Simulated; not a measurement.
# The H-SiSi-Cl chair monolayer between two gates

Wanted: Fermi level and gate voltage of the H-SiSi-Cl chair monolayer as it is charged.

Main program and level: unnamed code; plane-wave DFT, PBE-D3(BJ), built-in PAW, in the first sound run; inputs show where later runs differ.

## (1) Set-up

The cell holds 4 atoms: 1 Cl, 2 Si and 1 H. Its edges and angles: a = 3.663 Å, b = 3.663 Å, c = 39.590 Å, α = 90.0°, β = 90.0°, γ = 120.0°. Vacuum lies along c.

## (2) Relaxing the slab

The starting cell is a guess, so the in-plane lattice and the atoms are relaxed first, with the slab cut off from its images along the normal.

input.yaml

```yaml
crystal:
  lattice:
    - [3.663, 0.0, 0.0]
    - [-1.8315, 3.1722510541, 0.0]
    - [0.0, 0.0, 39.5899999981]
  atoms:
    - { symbol: Cl, position: [0.6666666667, 0.3333333333, 0.4458196514] }
    - { symbol: Si, position: [0.6666666667, 0.3333333333, 0.4996211164] }
    - { symbol: Si, position: [0.3333333333, 0.6666666667, 0.5183127052] }
    - { symbol: H, position: [0.3333333333, 0.6666666667, 0.5541803486] }
  periodic: [true, true, false]
kpoints:
  mp_grid: { grid: [12, 12, 1] }
hamiltonian:
  xc: pbe
  dispersion: d3bj
scf:
  occupations: { method: fermi_dirac, width: 0.05 }
  convergence: { dr2_threshold: 1.0e-09 }
relax:
  f_tol: 0.004
  max_steps: 90
  cell: {}
output:
  write_potential: true
  write_density: true
  volumetric_format: npy
```

Launch:

```sh
> dft run input.yaml --threads 4 --pin off --max-ram 6144MiB --backend cpu --events-out ev --progress --plain --runs-dir out
```

Numbers of over 12 decimals in the logs are rounded to 6 here.

Log:

```text
Warning: relax.cell: scf.convergence.dr2_threshold = 1e-9 eV is looser than the 1.95882452847e-10 eV advised for a relaxation that steers and ends on the stress (1e-10 eV for each atom of the cell: 4, times the square of relax.cell.stress_2d_tol = 0.05 N/m over 14.3 Å (the atoms' height at the walk's start and 5 Å past either face), 3.499e-2 GPa, over a crystal's default 0.05). What an SCF threshold leaves in a stress goes as its square root, and in the free energy as the threshold itself, and one threshold admits the most on a small cell: [figures from the program's tests cut] Set scf.convergence.dr2_threshold to 1.95882452847e-10 eV or tighter. [rest of the remark cut]
Engine: dft, x86_64-unknown-linux-gnu
Pseudopotentials: kind: paw
Pseudopotential: Cl, paw, valence charge 7, recommended cutoff 420 eV (normal), Cl.paw
Pseudopotential: Si, paw, valence charge 4, recommended cutoff 420 eV (normal), Si.paw
Pseudopotential: H, paw, valence charge 1, recommended cutoff 420 eV (normal), H.paw
Functional definition: PBE
  parameter kappa = 0.804
  parameter beta = 0.066725
  exchange = pbe_x(kappa = kappa, mu = beta*pi^2/3)
  correlation = pbe_c(beta = beta)
Crystal: 4 atoms, lattice volume = 460.034 Å³
Basis set: ecut = 420 eV, 8929 PW (Γ), exchange–correlation on 50×50×540 points (8 copies of the dense FFT grid, shifted against one another)
Bands: 12, of which v1, the nominal top of the filled ones, is band 8 counted from 1 (7 counted from 0)
Symmetry: 6 space group operations
Space group: P3m1 (ITA 156), of the structure as read, at distance tolerance 7.7e-5 Å
k-points: 19 of 144 (time reversal used)
Non-local potential: Cl, projectors of the file, l = 0: 2, l = 1: 2, l = 2: 2
Non-local potential: Si, projectors of the file, l = 0: 2, l = 1: 2, l = 2: 2
Non-local potential: H, projectors of the file, l = 0: 2, l = 1: 1
PAW form: soft (Blöchl's): semilocal exchange-correlation on the pseudo side does not see the compensation charge
PAW one-centre angular grid: Cl, 110 points (default); XC on 64 Gauss nodes
PAW one-centre angular grid: Si, 110 points (default); XC on 64 Gauss nodes
PAW one-centre angular grid: H, 110 points (default); XC on 64 Gauss nodes
Initial density: superposition of atomic densities (neutral atoms: chi_scale 0, normalization atom), corrected by the library's trained network
Initial wavefunctions: pseudopotential atomic-orbital guess
Functional: x = pbe(κ = 0.804, μ = 0.219515), c = pbe(β = 0.066725)
SCF iter   1: F=—  HF=-2368.455972 eV  |F-HF|=—  |Δ(HF+E_count)|=         —  Δρ=1.40e-3  dr2=7.21e-2  ethr=1.77e-3  ⟨swp⟩=12.7  Hψ=2677  notcnv=0
preconditioner: auto → Resta (q_TF=auto, 1.559 Å⁻¹)  ε∞=1.5  [insulator: Δε(μ)=1.788 eV  Ē_g=9.666 eV  σ=0.050 eV  W_gap=1.00  n_scr=18 (ndim 8)  ℏωp=6.9 eV  f_vac=0.805  D(μ)=0.00/eV (n_scr^D=0)  ε∞_Penn≈1.5  vacuum switching on, ρ_ref=6.8e-3 e/Å³]
SCF iter   2: F=—  HF=-2368.454992 eV  |F-HF|=—  |Δ(HF+E_count)|=   9.79e-4  Δρ=1.45e-3  dr2=6.81e-2  ethr=4.51e-4  ⟨swp⟩=4.4  Hψ=630  notcnv=0
SCF iter   3: F=—  HF=-2368.443902 eV  |F-HF|=—  |Δ(HF+E_count)|=   1.11e-2  Δρ=3.44e-4  dr2=5.91e-4  ethr=4.26e-4  ⟨swp⟩=3.3  Hψ=400  notcnv=0
SCF iter   4: F=—  HF=-2368.444323 eV  |F-HF|=—  |Δ(HF+E_count)|=   4.21e-4  Δρ=1.07e-4  dr2=5.20e-5  ethr=3.69e-6  ⟨swp⟩=3.4  Hψ=613  notcnv=0
SCF iter   5: F=—  HF=-2368.444412 eV  |F-HF|=—  |Δ(HF+E_count)|=   8.93e-5  Δρ=3.88e-5  dr2=5.44e-6  ethr=3.25e-7  ⟨swp⟩=2.6  Hψ=433  notcnv=0
SCF iter   6: F=—  HF=-2368.444431 eV  |F-HF|=—  |Δ(HF+E_count)|=   1.87e-5  Δρ=6.79e-6  dr2=2.96e-7  ethr=3.40e-8  ⟨swp⟩=3.2  Hψ=517  notcnv=0
SCF iter   7: F=—  HF=-2368.444436 eV  |F-HF|=—  |Δ(HF+E_count)|=   4.81e-6  Δρ=1.74e-6  dr2=1.83e-8  ethr=1.85e-9  ⟨swp⟩=2.6  Hψ=426  notcnv=0
SCF iter   8: F=—  HF=-2368.444436 eV  |F-HF|=—  |Δ(HF+E_count)|=   3.77e-8  Δρ=6.37e-7  dr2=2.24e-9  ethr=1.14e-10  ⟨swp⟩=3.0  Hψ=473  notcnv=0
SCF iter   9: F=-2368.444436 eV  HF=-2368.444436 eV  |F-HF|=7.09e-11  |Δ(HF+E_count)|=   6.92e-9  Δρ=1.13e-7  dr2=6.99e-11  ethr=6.25e-12  ⟨swp⟩=10.8  Hψ=1665  notcnv=0
SCF 1 converged in 9 iterations: F = -2368.444436 eV  dr2 = 6.99e-11
  greatest PAW one-centre occupation: 0.910 electrons in one spin orbital (limit 2), on the Cl atom at site 0 (counted from 0), in its partial waves of l = 0
relax step   1: F+E_penalty+E_count = -2368.44443599 eV  Δ(F+E_penalty+E_count) = +0.000e0 eV  max|allowed force component| = 1.829e0 eV/Å  Δτ_max = 0.0000 Å  P = +6.343 N/m  Ω = 460.034 Å³  fix = [c, alpha, beta]  reactions: c +0.000 N/m  (9 SCF iters, accepted)
Crystal: 4 atoms, lattice volume = 487.740 Å³
Basis set: ecut = 420 eV, 9565 PW (Γ), exchange–correlation on 50×50×540 points (8 copies of the dense FFT grid, shifted against one another)
Initial density: handed on by an earlier stage of this run
Initial wavefunctions: those handed on with the density
iter 1 solved again at ethr=2.03e-4 eV; its pass at ethr=3.10e-3 eV (dr2=3.25e-2 eV) is discarded
SCF iter   1: F=—  HF=-2368.730307 eV  |F-HF|=—  |Δ(HF+E_count)|=         —  Δρ=2.31e-3  dr2=3.26e-2  ethr=2.03e-4  ⟨swp⟩=2.1  Hψ=2399  notcnv=0
preconditioner: auto → Resta (q_TF=auto, 1.544 Å⁻¹)  ε∞=1.6  [insulator: Δε(μ)=1.834 eV  Ē_g=8.392 eV  σ=0.050 eV  W_gap=1.00  n_scr=18 (ndim 8)  ℏωp=6.3 eV  f_vac=0.811  D(μ)=0.00/eV (n_scr^D=0)  ε∞_Penn≈1.6  vacuum switching on, ρ_ref=5.1e-3 e/Å³]
SCF iter   2: F=—  HF=-2368.720867 eV  |F-HF|=—  |Δ(HF+E_count)|=   9.44e-3  Δρ=9.48e-4  dr2=4.86e-3  ethr=2.03e-4  ⟨swp⟩=3.4  Hψ=452  notcnv=0
SCF iter   3: F=—  HF=-2368.719783 eV  |F-HF|=—  |Δ(HF+E_count)|=   1.08e-3  Δρ=2.55e-4  dr2=5.46e-4  ethr=3.04e-5  ⟨swp⟩=2.9  Hψ=486  notcnv=0
SCF iter   4: F=—  HF=-2368.719718 eV  |F-HF|=—  |Δ(HF+E_count)|=   6.55e-5  Δρ=8.58e-5  dr2=7.31e-5  ethr=3.41e-6  ⟨swp⟩=2.4  Hψ=385  notcnv=0
SCF iter   5: F=—  HF=-2368.719620 eV  |F-HF|=—  |Δ(HF+E_count)|=   9.78e-5  Δρ=3.69e-5  dr2=2.67e-5  ethr=4.57e-7  ⟨swp⟩=2.7  Hψ=433  notcnv=0
SCF iter   6: F=—  HF=-2368.719621 eV  |F-HF|=—  |Δ(HF+E_count)|=   1.04e-6  Δρ=1.69e-5  dr2=1.55e-6  ethr=1.67e-7  ⟨swp⟩=1.9  Hψ=289  notcnv=0
SCF iter   7: F=—  HF=-2368.719629 eV  |F-HF|=—  |Δ(HF+E_count)|=   8.27e-6  Δρ=5.13e-6  dr2=1.47e-7  ethr=9.70e-9  ⟨swp⟩=2.3  Hψ=392  notcnv=0
SCF iter   8: F=—  HF=-2368.719630 eV  |F-HF|=—  |Δ(HF+E_count)|=   1.77e-7  Δρ=9.58e-7  dr2=4.05e-9  ethr=9.20e-10  ⟨swp⟩=2.6  Hψ=438  notcnv=0
SCF iter   9: F=-2368.719630 eV  HF=-2368.719630 eV  |F-HF|=1.73e-10  |Δ(HF+E_count)|=   9.78e-9  Δρ=1.62e-7  dr2=1.83e-10  ethr=6.25e-12  ⟨swp⟩=11.5  Hψ=1825  notcnv=0
[...]
SCF iter   4: F=—  HF=-2368.778709 eV  |F-HF|=—  |Δ(HF+E_count)|=   3.23e-4  Δρ=6.84e-5  dr2=4.94e-5  ethr=1.33e-5  ⟨swp⟩=2.1  Hψ=314  notcnv=0
SCF iter   5: F=—  HF=-2368.778600 eV  |F-HF|=—  |Δ(HF+E_count)|=   1.09e-4  Δρ=3.49e-5  dr2=8.14e-6  ethr=3.09e-7  ⟨swp⟩=3.2  Hψ=446  notcnv=0
SCF iter   6: F=—  HF=-2368.778597 eV  |F-HF|=—  |Δ(HF+E_count)|=   2.79e-6  Δρ=1.36e-5  dr2=6.53e-7  ethr=5.08e-8  ⟨swp⟩=2.7  Hψ=409  notcnv=0
SCF iter   7: F=—  HF=-2368.778607 eV  |F-HF|=—  |Δ(HF+E_count)|=   9.28e-6  Δρ=2.01e-6  dr2=4.25e-8  ethr=4.08e-9  ⟨swp⟩=2.4  Hψ=402  notcnv=0
SCF iter   8: F=—  HF=-2368.778607 eV  |F-HF|=—  |Δ(HF+E_count)|=   1.68e-8  Δρ=4.79e-7  dr2=1.16e-9  ethr=2.65e-10  ⟨swp⟩=2.8  Hψ=464  notcnv=0
SCF iter   9: F=-2368.778607 eV  HF=-2368.778607 eV  |F-HF|=3.96e-11  |Δ(HF+E_count)|=   1.76e-9  Δρ=1.33e-7  dr2=1.48e-10  ethr=6.25e-12  ⟨swp⟩=11.0  Hψ=1692  notcnv=0
SCF 3 converged in 9 iterations: F = -2368.778607 eV  dr2 = 1.48e-10
relax step   3: F+E_penalty+E_count = -2368.77860671 eV  Δ(F+E_penalty+E_count) = -5.898e-2 eV  max|allowed force component| = 8.756e-2 eV/Å  Δτ_max = 0.0173 Å  P = +0.493 N/m  Ω = 508.900 Å³  energy of the carried Pulay correction = -2.017e-3 eV  fix = [c, alpha, beta]  reactions: c +0.000 N/m  (9 SCF iters, accepted)
[...]
relax step   4: F+E_penalty+E_count = -2368.78084502 eV  Δ(F+E_penalty+E_count) = -2.238e-3 eV  max|allowed force component| = 3.532e-2 eV/Å  Δτ_max = 0.0056 Å  P = +0.062 N/m  Ω = 514.692 Å³  energy of the carried Pulay correction = -2.243e-3 eV  fix = [c, alpha, beta]  reactions: c +0.000 N/m  (8 SCF iters, accepted)
[...]
relax step   5: F+E_penalty+E_count = -2368.78063077 eV  Δ(F+E_penalty+E_count) = +2.143e-4 eV  max|allowed force component| = 9.108e-2 eV/Å  Δτ_max = 0.0066 Å  P = -0.035 N/m  Ω = 514.732 Å³  energy of the carried Pulay correction = -2.245e-3 eV  fix = [c, alpha, beta]  (7 SCF iters, rejected (line search))
[...]
relax step   6: F+E_penalty+E_count = -2368.78092019 eV  Δ(F+E_penalty+E_count) = -7.516e-5 eV  max|allowed force component| = 2.219e-3 eV/Å  Δτ_max = 0.0022 Å  P = +0.002 N/m  Ω = 515.102 Å³  energy of the carried Pulay correction = -2.259e-3 eV  fix = [c, alpha, beta]  reactions: c +0.000 N/m  (7 SCF iters, accepted)
Basis set: ecut = 420 eV, 10165 PW (Γ), exchange–correlation on 54×54×540 points (8 copies of the dense FFT grid, shifted against one another)
Initial wavefunctions: pseudopotential atomic-orbital guess (no wavefunctions were taken with the density)
iter 1 solved again at ethr=1.37e-6 eV; its pass at ethr=3.10e-3 eV (dr2=2.19e-4 eV) is discarded
SCF iter   1: F=—  HF=-2368.783505 eV  |F-HF|=—  |Δ(HF+E_count)|=         —  Δρ=1.04e-4  dr2=4.43e-6  ethr=1.37e-6  ⟨swp⟩=4.4  Hψ=3459  notcnv=0
preconditioner: auto → Resta (q_TF=auto, 1.530 Å⁻¹)  ε∞=1.5  [insulator: Δε(μ)=1.872 eV  Ē_g=8.331 eV  σ=0.050 eV  W_gap=1.00  n_scr=18 (ndim 8)  ℏωp=6.1 eV  f_vac=0.809  D(μ)=0.00/eV (n_scr^D=0)  ε∞_Penn≈1.5  vacuum switching on, ρ_ref=5.0e-3 e/Å³]
SCF iter   2: F=—  HF=-2368.784357 eV  |F-HF|=—  |Δ(HF+E_count)|=   8.51e-4  Δρ=5.25e-5  dr2=1.30e-6  ethr=2.77e-8  ⟨swp⟩=2.8  Hψ=453  notcnv=0
SCF iter   3: F=—  HF=-2368.784796 eV  |F-HF|=—  |Δ(HF+E_count)|=   4.39e-4  Δρ=1.51e-5  dr2=1.44e-6  ethr=8.13e-9  ⟨swp⟩=2.5  Hψ=410  notcnv=0
SCF iter   4: F=—  HF=-2368.784843 eV  |F-HF|=—  |Δ(HF+E_count)|=   4.71e-5  Δρ=2.25e-6  dr2=4.05e-8  ethr=8.13e-9  ⟨swp⟩=2.4  Hψ=338  notcnv=0
SCF iter   5: F=—  HF=-2368.784844 eV  |F-HF|=—  |Δ(HF+E_count)|=   1.15e-6  Δρ=7.31e-7  dr2=1.48e-9  ethr=2.53e-10  ⟨swp⟩=2.9  Hψ=442  notcnv=0
SCF iter   6: F=-2368.784844 eV  HF=-2368.784844 eV  |F-HF|=3.52e-8  |Δ(HF+E_count)|=   6.13e-9  Δρ=2.69e-7  dr2=1.58e-10  ethr=6.25e-12  ⟨swp⟩=15.2  Hψ=2026  notcnv=0
SCF 7 converged in 6 iterations: F = -2368.784844 eV  dr2 = 1.58e-10
relax step   7: F+E_penalty+E_count = -2368.78484449 eV  Δ(F+E_penalty+E_count) = -3.924e-3 eV  max|allowed force component| = 6.128e-4 eV/Å  Δτ_max = 0.0000 Å  P = +0.045 N/m  Ω = 515.102 Å³  fix = [c, alpha, beta]  reactions: c +0.000 N/m  stress off target by 4.52e-2 N/m on what of the cell is left free  SCF on the basis re-selected at this cell (its energy is not comparable with the rows above)  (6 SCF iters)
basis re-selected at this cell: Δ(F+E_penalty+E_count) = -3.924e-3 eV, ΔP = +0.043 N/m vs the last step (what re-selecting the basis moved, of the pressure what is left beyond the Pulay correction that the steps carried, after the strain that the cell walked since its last selection, with what the two solves' SCF thresholds leave and, on support functions, any second-order correction that the steps lacked; it is no measure of the basis error at this ecutwfc). The dense FFT grid was sized anew with the basis: this SCF ran on 27×27×270 points, the steps before it on 25×25×270, so part of this shift can come from that change (see relax.cell in the input reference). [rest of the remark cut]
WARN: The output density's exchange-correlation potential varies sharply where the density is thin. Do not read a vacuum level from v_tot or v_xc, or from such a field of the output density. On a cell that repeats whose density bears no net charge and no dipole along the vacuum's axis use v_es (v_loc + v_h of the components); under efield.dipole_correction with no amplitude use v_es + v_field, which holds any externa [...]
SCF converged after 6 iterations
Free energy (F): -2368.784844 eV
Harris-Foulkes:  -2368.784844 eV  (|F-HF|=3.52e-8)
Internal energy: -2368.784844 eV  (E = F + TS)
E sigma→0 (E₀):  -2368.784844 eV
Fermi energy:    -4.522714 eV
--- Per-component energies (eV) ---
  E_band       = -176.380643
  E_kinetic    = 255.088028
  E_local      = -14918.140276  (includes V_loc(G=0)·N_el)
  E_nonlocal   = 81.759771
  E_hartree    = 7316.706077
  E_xc         = -225.777859
  E_vxc        = -226.059361  (∫ρ·V_xc dr)
  E_paw        = -1685.364352  (= ΣΔE_a)
  E_vpaw       = -2.440110  (= ΣTr[D̂ρ^β])
  E_aug_tail   = -0.001121  (compensation charges beyond the density's cutoff)
  E_ewald      = 6807.473543
  E_disp       = -0.528656  (pairwise vdW)
  E_smearing   = -0.000000  (= −TS)
  E_closure    = -0.000000  (closes the sum)
  Σ components = -2368.784844   (vs F -2368.784844, Δ=0.00e0)
--- Forces (eV/Å), atoms counted from 1 ---
  atom   1  Cl    -0.00000000    -0.00000000    -0.00061128
  atom   2  Si     0.00000000     0.00000000     0.00052027
  atom   3  Si     0.00000000    -0.00000000    -0.00029255
  atom   4  H      0.00000000     0.00000000     0.00038948
  max |Σ_I F_I| component: 5.93e-6 eV/Å
--- 2D stress c σ (N/m, compression-positive) ---
        0.045218       0.000000       0.000000
        0.000000       0.045218      -0.000000
        0.000000      -0.000000       0.000000
  P = ½ c Tr σ = 0.0452 N/m
--- Band table (eV; the first three rows and the last of 19) ---
  k-point 0: bands = [... 4 lower, -7.7921, -7.7921, -5.4404, -5.4404, -3.5685, -1.7294, -1.7254, -1.7254]
  k-point 1: bands = [... 4 lower, -7.9447, -7.8296, -5.9766, -5.5675, -3.2017, -1.8490 (-1.8490°), -1.4638, -1.4432]
  k-point 2: bands = [... 4 lower, -8.3660, -7.9315, -6.8149, -5.8493, -2.9604, -1.9493 (-1.9493°), -0.8542, -0.7215]
  k-point 18: bands = [... 4 lower, -9.3585, -9.3001, -7.7796, -7.6512, -1.9044, -1.0849, -0.2863, 1.1113]
  ° read free of the cell's end (the report's vacuum.weakly_bound_levels)
--- Relaxed structure (6 steps of the walk, 5 accepted, 1 SCFs on fresh bases) ---
  F+E_penalty+E_count = -2368.78484449 eV   max|allowed force component| = 6.128e-4 eV/Å   (the final SCF, on the basis selected at the relaxed cell)
  cell:  # Å, volume = 515.1022 Å³
    - [3.876043, 0, 0]
    - [-1.938022, 3.356752, 0]
    - [0, 0, 39.5899999981]
  atoms:
    - { symbol: Cl, position: [0.666667, 0.333333, 0.446508] }
    - { symbol: Si, position: [0.666667, 0.333333, 0.498819] }
    - { symbol: Si, position: [0.333333, 0.666667, 0.517308] }
    - { symbol: H, position: [0.333333, 0.666667, 0.555299] }
```

The job ended after 12 s (4 threads of Intel Xeon 6975P-C (Granite Rapids), shared host; peak memory 0.8 GiB; 46 s of CPU time).

Relaxation path:

```csv
step,energy less that of the first step (eV),largest force component (eV/Å),volume (Å³)
1,0.0000,1.8286,460.03
2,-0.2752,0.5651,487.74
3,-0.3342,0.0876,508.90
4,-0.3364,0.0353,514.69
5,-0.3362,0.0911,514.73
6,-0.3365,0.0022,515.10
7*,-0.3404,0.0006,515.10
```

Relaxation steps marked * repeat the geometry before them on a plane-wave basis chosen anew for their cell, so energy and pressure can jump there. Relaxation step 5 was tried and not accepted.

Forces are held to the 6 operations that the run works with; a distortion that breaks them can't arise in this run.

```csv
cell as run,before,after,change
a (Å),3.663,3.876,+5.8 %
b (Å),3.663,3.876,+5.8 %
```

The atoms that moved most (Å, along periodic axes as changes of fractional coordinates times the final cell, across vacuum about the mean position):

```csv
atom,dx,dy,dz,length
H4,0.000,0.000,0.044,0.044
Si3,0.000,0.000,-0.040,0.040
Si2,0.000,0.000,-0.032,0.032
Cl1,0.000,0.000,0.027,0.027
```

Final coordinates:

```xyz
4
Lattice="3.8760 0.0000 0.0000 -1.9380 3.3568 0.0000 0.0000 0.0000 39.5900" Properties=species:S:1:pos:R:3
Cl    1.9380    1.1189   17.6772
Si    1.9380    1.1189   19.7482
Si    0.0000    2.2378   20.4802
H     0.0000    2.2378   21.9843
```

Numbers from this step:

| Property | Result |
| --- | --- |
| gap on the k-mesh | 1.872 eV |

The lattice constant a goes from 3.663 to 3.876 Å.

(Part 1 of 4 ends here.)

[Logs are printed without paths, hosts, clocks, repeated set-up lines and the standing remarks that a program may print on its own settings, such as how far it seeks lower states.]

[Hosts, paths, dates, database ids (printed as entryN), source tags and the programs' standing remarks are cut or masked in the printed files.]

[Maps of the electrostatic potential energy from the program leave out the sawtooth potential of an applied field or a dipole correction, so their vacuum need not be flat; planar profiles and work functions include it.]
